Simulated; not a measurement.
This log comes from an electronic-structure code, run on SnO (honeycomb monolayer). Cell and atoms come from a relaxation with r2SCAN.

The cell given to it:
```xyz
2
Lattice="3.3022 0.0000 0.0000 -1.6511 2.8598 0.0000 0.0000 0.0000 25.8030" Properties=species:S:1:pos:R:3 pbc="T T F"
Sn    0.0000    1.9066    7.7020
O     1.6511    0.9533    8.6980
```
The sheet repeats along a and b alone.

Main lines of the log:
```
scf.n_extra_bands = 8 over 20 filled bands (N_el = 20.0): the run solves 28 bands
Pseudopotential: Sn, paw_fr, valence charge 14, recommended cutoff 420 eV
Pseudopotential: O, paw_fr, valence charge 6, recommended cutoff 420 eV
Crystal: 2 atoms, lattice volume = 243.680 Å³
Basis set: ecut = 420 eV, 4851 PW (Γ)
Symmetry: 6 space group operations + 6 with time reversal
Magnetic group: BNS 156.50 (UNI 1280)
k-points: 19 of 144 (time reversal used)
preconditioner: auto → none  [insulator: Δε(μ)=1.719 eV  ℏωp=10.6 eV]
SCF converged after 9 iterations
Free energy (F): -6593.143618 eV
Fermi energy:    -5.801665 eV
--- Forces (eV/Å), atoms counted from 1 ---
  atom   1  Sn      0.00000      0.00000    -0.42798
  atom   2  O       0.00000      0.00000      0.42800
--- 2D stress c σ (N/m, compression-positive) ---
        1.630864       0.000000       0.000000
        0.000000       1.630864       0.000000
        0.000000       0.000000       0.000000
  P = ½ c Tr σ = 1.6309 N/m
--- Band table (eV; the first three rows and the last of 19) ---
  k-point 0: bands = […, -12.5609, -12.5609, -8.4728, -8.4728, -8.4326, -8.4326, -7.2544, -7.2544, -4.1117, -4.1117, -0.8823 (-0.8970°), -0.8823 (-0.8970°), 0.0354, 0.0354, …]
  k-point 1: bands = […, -12.5250, -12.5198, -8.7599, -8.7231, -8.5117, -8.5056, -7.1438, -7.1276, -3.8498, -3.8054, -0.7559 (-0.7704°), -0.7515 (-0.7663°), 0.1539, 0.1570, …]
  k-point 2: bands = […, -12.4509, -12.4430, -9.3124, -9.2495, -8.6702, -8.6618, -6.9392, -6.9170, -3.1722, -3.0997, -0.4100 (-0.4207°), -0.3862 (-0.3988°), 0.3120, 0.3267, …]
  k-point 18: bands = […, -12.5917, -12.5841, -10.9599, -10.8229, -8.9624, -8.8940, -5.8099, -5.8017, -3.3450, -3.2043, -1.7947, -1.5626, 0.6756, 0.6825, …]
```

bands.tsv, columns around the gap (it counts bands from 0):
```tsv
# k_distance	band_10	band_11	band_12	band_13	band_14	band_15	band_16	band_17	band_18	band_19	band_20	band_21	band_22	band_23	band_24	band_25	band_26	band_27
# fermi_ev = -5.801665
# [0, 0, 0] at k_distance = 0.000000
# [0.5, 0, 0] at k_distance = 1.098526
# [0.3333333333, 0.3333333333, 0] at k_distance = 1.732760
# [0, 0.5, 0] at k_distance = 2.366995
# levels_relative_to = fermi_ev
0.000	-18.474	-18.474	-6.759	-6.759	-2.671	-2.671	-2.631	-2.631	-1.453	-1.453	1.690	1.690	4.919	4.919	5.837	5.837	6.209	6.209
1.099	-17.249	-17.249	-7.206	-7.206	-3.651	-3.651	-3.469	-3.469	-0.470	-0.470	1.626	1.626	5.693	5.693	7.605	7.605	7.901	7.901
1.733	-17.082	-17.054	-6.790	-6.782	-5.158	-5.021	-3.161	-3.092	-0.008	0.000	2.457	2.597	4.007	4.239	6.477	6.484	9.194	9.199
2.367	-17.249	-17.249	-7.206	-7.206	-3.651	-3.651	-3.469	-3.469	-0.470	-0.470	1.626	1.626	5.693	5.693	7.605	7.605	7.901	7.901
```
In order the rows are Γ, M, K, M.

Question: Which of these blocks stood in the input: relax, gw, phonons, dielectric, magnetization (spin_orbit)?

Answer: magnetization (spin_orbit). A single point prints forces and stress when the output block asks for them.

Question: Which k mesh was typed?

Answer: 12×12×1, Γ-centred.

Question: How were the bands filled?

Answer: Fixed occupations.

Question: Which functional?

Answer: PBE+SOC. There is no exchange loop, so no exact exchange. The compression on the r2SCAN cell fits PBE, which tends to larger cells. Each band holds one electron and the count is doubled, so the run is non-collinear with spin-orbit coupling. The lines shown narrow the functional down without fixing it; this is the one that was run.

It took 15 s on 1 × NVIDIA H100 80GB HBM3 with 2 threads of AMD EPYC 7R13 Processor (Zen 3) (shared host); peak host memory 1.1 GiB.

All values are calculated for a non-magnetic cell, which may be hypothetical.
